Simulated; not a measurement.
Method: DFT PBE, scalar-relativistic, plane waves, PAW. All cells share a 420 eV cutoff and Γ-centred k meshes spaced about 0.3 Å⁻¹ or finer (0.25 for metals, 2π included). No spin polarisation.

Temperature and zero-point effects are left out.

Compare these two cells of GaBi₂Sb₃S, each relaxed at this level.

A.

```
CELL_PARAMETERS angstrom
4.79200 0.00000 0.00000
-2.39600 4.14999 0.00000
0.00000 0.00000 11.52962
ATOMIC_POSITIONS crystal
Ga 0.00000 0.00000 0.52414
Sb 0.00000 0.00000 0.04783
Sb 0.66667 0.33333 0.21930
Sb 0.33333 0.66667 0.62588
Bi 0.33333 0.66667 0.35097
Bi 0.66667 0.33333 0.92745
S 0.66667 0.33333 0.67299
```

B.

```
CELL_PARAMETERS angstrom
4.99150 0.00000 0.00000
-2.49575 4.32277 0.00000
0.00000 0.00000 9.69252
ATOMIC_POSITIONS crystal
Ga 0.00000 0.00000 0.17809
Sb 0.00000 0.00000 0.48883
Sb 0.66667 0.33333 0.08298
Sb 0.66667 0.33333 0.39237
Bi 0.66667 0.33333 0.72845
Bi 0.33333 0.66667 0.87877
S 0.33333 0.66667 0.40586
```

Problem. Which is lower in energy, and by how much?

Solution. B is lower, by 10 meV/atom. A has space group P3m1 (No. 156), 32.8 Å³/atom and no gap on its mesh; B has space group P3m1 (No. 156), 29.9 Å³/atom and no gap. Counting S or Sb atoms around Bi and Ga (for each partner element, those within 1.25 times its shortest distance or 1.15 times the sum of covalent radii, where it is the nearest in units of that sum or under 1.3; a plus sign parts groups by distance over the sum of covalent radii; the shortest distance is added where it exceeds 1.18 times the sum of covalent radii; a slash parts the counts of unlike sites), A has Ga 3, Bi 4/5 and B has Ga 4+3, Bi 3 from 3.5 Å/5. B holds Sb–Sb nets (shortest 3.00 Å); in A the shortest Sb–Sb distance is 3.40 Å, near bonding range too. The denser one is the lower, and pressure would at first widen the difference. Even the lower one lies +0.17 eV/atom against the reference forms of the elements (uncorrected), so neither is stable at this level. Both come from trial cells of a structure search, whose lowest cell (P4mm, 30.9 Å³/atom) lies 60 meV/atom below the lower of the two.

For metals, differences of a few meV/atom aren't resolved. Spin–orbit coupling, which can matter for Bi and Sb, is left out. Cells relaxed within their symmetry can be saddle points. Some types were kept out of the candidates beforehand, so the set may lack a known form.

Run times: 3 of the runs behind this (PBE cell relaxation; inputs of 7 atoms) needed 68 s to 7.9 min of wall time each, on one thread of Arm Neoverse V1. Launch command: `dft run input.yaml --threads 1 --pin off --max-ram 2560MiB --backend cpu --events-out ev --progress --plain --runs-dir out`. The hosts were shared, so the times are rough. The program was a development build.
